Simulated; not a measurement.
An input and the part of its output that reports the observables at the nuclei.

The cell is a structure deposited in the COD whose atoms were relaxed with PBE, the cell held.

```yaml
crystal:
  lattice:
    - [5.5535, -3.1975, 0.0]
    - [5.5535, 3.1975, 0.0]
    - [-3.63392, 0.0, 6.00742]
  atoms:
    - { symbol: Ga, position: [0.6386683222, 0.444238165, 0.1242339294] }
    - { symbol: Ga, position: [0.444238165, 0.6386683222, 0.6242339294] }
    - { symbol: Ga, position: [0.267893171, 0.1322479639, 0.1157895601] }
    - { symbol: Ga, position: [0.1322479639, 0.267893171, 0.6157895601] }
    - { symbol: S, position: [0.908002015, 0.0765046978, 0.9804001572] }
    - { symbol: S, position: [0.0765046978, 0.908002015, 0.4804001572] }
    - { symbol: S, position: [0.4373129502, 0.239674239, 0.5025791101] }
    - { symbol: S, position: [0.239674239, 0.4373129502, 1.0025791101] }
    - { symbol: S, position: [0.5952310056, 0.7588074704, 0.0098072432] }
    - { symbol: S, position: [0.7588074704, 0.5952310056, 0.5098072432] }
kpoints:
  mp_grid: { grid: [8, 8, 7] }
scf:
  occupations: { method: fermi_dirac, width: 0.02 }
hamiltonian:
  xc: lda
  pseudopotentials: { kind: paw }
output:
  forces: true
  stress: true
  populations: true
  efg:
    quadrupole_moments_barn: { Ga: 0.107, S: -0.0694 }
    contact_densities: true
  write_density: true
  write_potential: true
  elf: true
  volumetric_format: npy
```

```sh
dft run input.yaml --threads 4 --pin off --max-ram 8192MiB --backend cpu --events-out ev --progress --plain --runs-dir out
```

Of the output, the block on the nuclei alone is shown; the set-up, the SCF iterations, energies, forces and stress are cut.

```
--- PAW observables at the nuclei: V_zz in 10²¹ V/m², potentials from the cell's mean, atoms counted from 1 ---
  atom   1  Ga V_zz =    -5.336172   η = 0.3418   by run symmetry: allowed   C_q = -13.8060 MHz
            electrostatic potential = -4128.436655 V   contact ρ = 186460.994542 e/Å³
  atom   2  Ga V_zz =    -5.336172   η = 0.3418   by run symmetry: allowed   C_q = -13.8060 MHz
            electrostatic potential = -4128.436655 V   contact ρ = 186460.994542 e/Å³
  atom   3  Ga V_zz =    -5.582698   η = 0.1801   by run symmetry: allowed   C_q = -14.4438 MHz
            electrostatic potential = -4128.437579 V   contact ρ = 186461.249908 e/Å³
  atom   4  Ga V_zz =    -5.582698   η = 0.1801   by run symmetry: allowed   C_q = -14.4438 MHz
            electrostatic potential = -4128.437579 V   contact ρ = 186461.249908 e/Å³
  atom   5  S  V_zz =   -15.405830   η = 0.4846   by run symmetry: allowed   C_q = +25.8523 MHz
            electrostatic potential = -1633.006865 V   contact ρ = 19606.509509 e/Å³
  atom   6  S  V_zz =   -15.405830   η = 0.4846   by run symmetry: allowed   C_q = +25.8523 MHz
            electrostatic potential = -1633.006865 V   contact ρ = 19606.509509 e/Å³
  atom   7  S  V_zz =    -9.332450   η = 0.1067   by run symmetry: allowed   C_q = +15.6606 MHz
            electrostatic potential = -1632.090003 V   contact ρ = 19605.949679 e/Å³
  atom   8  S  V_zz =    -9.332450   η = 0.1067   by run symmetry: allowed   C_q = +15.6606 MHz
            electrostatic potential = -1632.090003 V   contact ρ = 19605.949679 e/Å³
  atom   9  S  V_zz =    -9.533732   η = 0.0454   by run symmetry: allowed   C_q = +15.9984 MHz
            electrostatic potential = -1632.126964 V   contact ρ = 19605.865712 e/Å³
  atom  10  S  V_zz =    -9.533732   η = 0.0454   by run symmetry: allowed   C_q = +15.9984 MHz
            electrostatic potential = -1632.126964 V   contact ρ = 19605.865712 e/Å³
```

Hardware: 4 threads of Intel Xeon Platinum 8488C (Sapphire Rapids) (x86_64; 16 cores open to the job, memory cap 8.0 GiB, no GPU), a shared host with a load of 0.6 a core. Wall time 49 s, CPU time 3.1 min, peak memory 1.3 GiB.

The largest force is 0.3 eV/Å, so the atoms aren't at the calculated equilibrium and relaxing them would move these values.
